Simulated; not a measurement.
Method: DFT PBE, scalar-relativistic, plane waves, PAW. All cells share a 420 eV cutoff and Γ-centred k meshes spaced at most about 0.3 Å⁻¹ (about 0.25 or finer for metals, 2π included). No spin polarisation.

All energies are static (0 K, no zero-point motion).

Two relaxed structures of Zr3B:

1.

```cif
data_structure
_symmetry_space_group_name_H-M 'Pm-3n'
_symmetry_Int_Tables_number 223
_cell_length_a 5.2710
_cell_length_b 5.2710
_cell_length_c 5.2710
_cell_angle_alpha 90.000
_cell_angle_beta 90.000
_cell_angle_gamma 90.000
_cell_volume 146.45
loop_
_atom_site_label
_atom_site_type_symbol
_atom_site_symmetry_multiplicity
_atom_site_Wyckoff_symbol
_atom_site_fract_x
_atom_site_fract_y
_atom_site_fract_z
_atom_site_occupancy
Zr1 Zr 6 c 0.25000 0.00000 0.50000 1
B1 B 2 a 0.00000 0.00000 0.00000 1
```

2.

```cif
data_structure
_symmetry_space_group_name_H-M 'Pm-3m'
_symmetry_Int_Tables_number 221
_cell_length_a 4.1529
_cell_length_b 4.1529
_cell_length_c 4.1529
_cell_angle_alpha 90.000
_cell_angle_beta 90.000
_cell_angle_gamma 90.000
_cell_volume 71.63
loop_
_atom_site_label
_atom_site_type_symbol
_atom_site_symmetry_multiplicity
_atom_site_Wyckoff_symbol
_atom_site_fract_x
_atom_site_fract_y
_atom_site_fract_z
_atom_site_occupancy
Zr1 Zr 3 c 0.00000 0.50000 0.50000 1
B1 B 1 a 0.00000 0.00000 0.00000 1
```

Task: Which form is favoured at zero pressure, and by what margin per atom?

Result: Cell 2 is lower, by 38 meV/atom. Cell 1 has the A15 type, space group Pm-3n (No. 223), 18.3 Å³/atom and no gap on its mesh; cell 2 has the Cu3Au (L1_2) type, space group Pm-3m (No. 221), 17.9 Å³/atom and no gap. Counting Zr atoms around B (those within 1.25 times the shortest such distance or 1.15 times the sum of covalent radii), cell 1 and cell 2 both have B 12. Even the lower one lies +0.21 eV/atom against the reference forms of the elements (uncorrected), so neither is stable at this level. Both come from invented guesses. The lowest form computed isn't among them: it has the anti-AlF3 type, space group R-3c (No. 167), 20.0 Å³/atom and lies 0.38 eV/atom below the best shown.

Cells relaxed within their symmetry can be saddle points. Some structure types and database cells were kept out of the candidates from the start, so a known form may be missing.

The Cu3Au-type cell wins the comparison, but both structures treat boron as a metal-sized atom, which is probably why both are unfavourable. Boron's twelve zirconium neighbours sit well beyond a normal Zr–B bond length, since the surrounding metal atoms touch one another before they can close in on it. With the same count and nearly equal Zr–B distances in both cells, the 38 meV/atom more likely reflects the metal framework: the A15 type forces zirconium into chains with contacts far shorter than in the element, whereas the Cu3Au type spreads a milder shortening over more contacts.

The anti-AlF3 type instead places boron in octahedral interstices, allowing fewer but shorter and stronger Zr–B bonds. That it is lower in energy despite its larger volume suggests that this local bonding matters more than dense packing. The energies put this form below the elements, but that doesn't establish a stable Zr3B, because decomposition into zirconium and the very strongly bound ZrB2 is the more demanding test.
